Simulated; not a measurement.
The elements of this relaxed trial crystal are hidden behind letters.

```
lattice vectors (Å)
   5.1613    0.0000    0.0000
  -2.5807    4.4698    0.0000
   0.0000    0.0000    5.9503
fractional positions
X 0.3333 0.6667 0.2125
X 0.6667 0.3333 0.7875
Z 0.0000 0.0000 0.0000
```

Level of theory: DFT PBE, scalar-relativistic, plane waves, PAW. Cutoff 420 eV, Γ-centred 6×6×6 mesh (3-atom cell), Gaussian smearing of 0.02 eV, no spin polarisation.

```
Space group                              : P-3m1 (No. 164)
Conventional cell                        : a = 5.161 Å, c = 5.950 Å
Volume per atom                          : 45.76 Å³
Density                                  : 1.90 g/cm³
Energy over the elements                 : −0.966 eV/atom
Gap on the 6×6×6 mesh of the 3-atom cell : 1.25 eV
```

Energies are uncorrected and count from the elements' standard states at the same level.

Task: X is an s-block element of period 4 and Z is a p-block element of period 4. Which elements are they?

Result: X = K, Z = Se, so the formula is K2Se. Density times volume gives a mean mass of 1.90 × 45.76/1.6605 = 52.4 u per atom, and this set has 52.4 u. Among the elements that the hints allow, noble gases aside, only these give it. K is surrounded by 3 Se at 3.24 Å and 3 K at 3.91 Å; around Se lie 6 K at 3.24 Å.

Kohn–Sham gaps at this level usually fall short of measured ones. Symmetry constrained the relaxation, so the result can be a saddle point. Another cell of the same search, in Fm-3m, lies 143 meV/atom lower, so this cell isn't the stable form at this level.

Run times: 3 of the runs behind this (PBE cell relaxation; inputs of 3 atoms) took 3.9 to 36 s of wall time each, on one thread of Arm Neoverse V2. Launch command: `dft run input.yaml --threads 1 --pin off --max-ram 2560MiB --backend cpu --events-out ev --progress --plain --runs-dir out`. The hosts were shared with other jobs. The program was a development build.
